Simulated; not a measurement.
LaCuSeO, a strained cell with displaced atoms

```yaml
crystal:
  lattice:
    - [3.95750, -0.04769, 0.04745]
    - [-0.04769, 3.99761, 0.07887]
    - [0.10263, 0.17060, 8.87658]
  atoms:
    - { symbol: Cu, position: [0.20411, 0.76889, 0.48789] }
    - { symbol: Cu, position: [0.75756, 0.23435, 0.51371] }
    - { symbol: La, position: [0.27189, 0.25541, 0.13761] }
    - { symbol: La, position: [0.74683, 0.75651, 0.85925] }
    - { symbol: Se, position: [0.28029, 0.23711, 0.67087] }
    - { symbol: Se, position: [0.74929, 0.76660, 0.33883] }
    - { symbol: O, position: [0.26253, 0.74438, 0.00240] }
    - { symbol: O, position: [0.75836, 0.25850, 0.99325] }
```

Single point with r2SCAN, collinear spin. Cutoff 500 eV, PAW datasets, 5×5×2 (shifted by 0.5, 0, 0 steps) k mesh, fermi-dirac filling (width 0.0106 eV).

The state carries no moments; the state need not be the lowest.

Task: Where is the largest force?

Result: The largest is on La4: 1.15 eV/Å, components (0.78, 0.22, -0.82). It makes 163° with the line to a nearest neighbour, O7 at 2.27 Å, pointing away from it.

Task: Is it stable against the elements?

Result: -2.17 eV an atom against the elements' usual phases (free molecules for gases, crystals otherwise, with no correction for O₂ or N₂), so it is bound against them; other compounds may still compete. Relaxing would lower it.

Task: What is the character of the valence top and the conduction bottom?

Result: Within 0.7 eV of the edges, the states project mainly on Cu d (49 %) and Se p (41 %) below the gap and on La d (38 %) and La f (27 %) above it.

Task: Metal or insulator? Give the gap.

Result: The gap on the k mesh is 2.26 eV; the mesh may miss the band edges, so the true gap of this level can be smaller.

Origin: a strained cell with displaced atoms, so it need not be a known compound. Caveats: the input typed no starting moments; an odd or shifted mesh can miss the band edges, so this level's true gap may be smaller; f levels without a U or exact exchange are poorly placed.

Cost: the run behind this (8 atoms in its input) took 31 s of wall time on one thread (processor not recorded). The program was a development build.
